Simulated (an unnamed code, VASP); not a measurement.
SiS2 in VASP and in the unnamed code

```
CELL_PARAMETERS angstrom
-1.59783 2.09108 4.63293
1.59783 -2.09108 4.63293
1.59783 2.09108 -4.63293
ATOMIC_POSITIONS crystal
Si 0.00000 0.00000 0.00000
S 0.66100 0.66100 0.00000
S 0.33900 0.33900 0.00000
```

Change from the starting cell: species swapped into the TaPd2 type (Immm, No. 71).

Alike in both runs: task single point; functional PBE; k mesh 6 × 6 × 6; occupations gaussian, width 0.1 eV; no spin polarisation.

|  | VASP | unnamed code |
| --- | --- | --- |
| version | VASP 6.6.1 | unnamed code |
| potentials or method | VASP PAW PBE potentials, release 64 (Si, S) | scalar-relativistic, plane waves, PAW |
| plane-wave cutoff (eV) | 520 | 420 |
| valence electrons in the cell | 16 | 16 |

The unnamed code gave:

* gap on the k mesh at the Fermi level (eV): none
* pressure (GPa): -10.4
* largest component of the traceless stress (GPa): 4.64
* rms of the force components (eV/Å): 0.318

Problem. What did VASP give for the same quantities?

Solution. gap on the k mesh at the Fermi level (eV): none; pressure (GPa): -10.4; largest component of the traceless stress (GPa): 4.64; rms of the force components (eV/Å): 0.320.

Atom by atom the forces differ by 0.002 eV/Å (rms over components). A gap of «none» marks a metal or a gap that the smearing closes. With one functional, cell and mesh, what is left measures potentials, basis and numerics.

Caveats: the k mesh is coarse (spacing up to 0.41 Å⁻¹), so the values aren't converged.

Run times:

|  | VASP | unnamed code |
| --- | --- | --- |
| wall time | not given | 1.8 s |
| run on | 1 core | 1 thread |
| processor | Intel Xeon Platinum 8488C (Sapphire Rapids) | Arm Neoverse V2 |
| launch command | `mpirun -np 1 vasp_std > vasp.out` | `dft run input.yaml --threads 1 --pin off --max-ram 2048MiB --backend cpu --events-out ev --progress --plain --runs-dir out` |

Each time is that of a single run on a host shared with other jobs, which can slow it. A run may also have computed things that aren't shown. The unnamed code was a development build. These times show the scale of the cost.
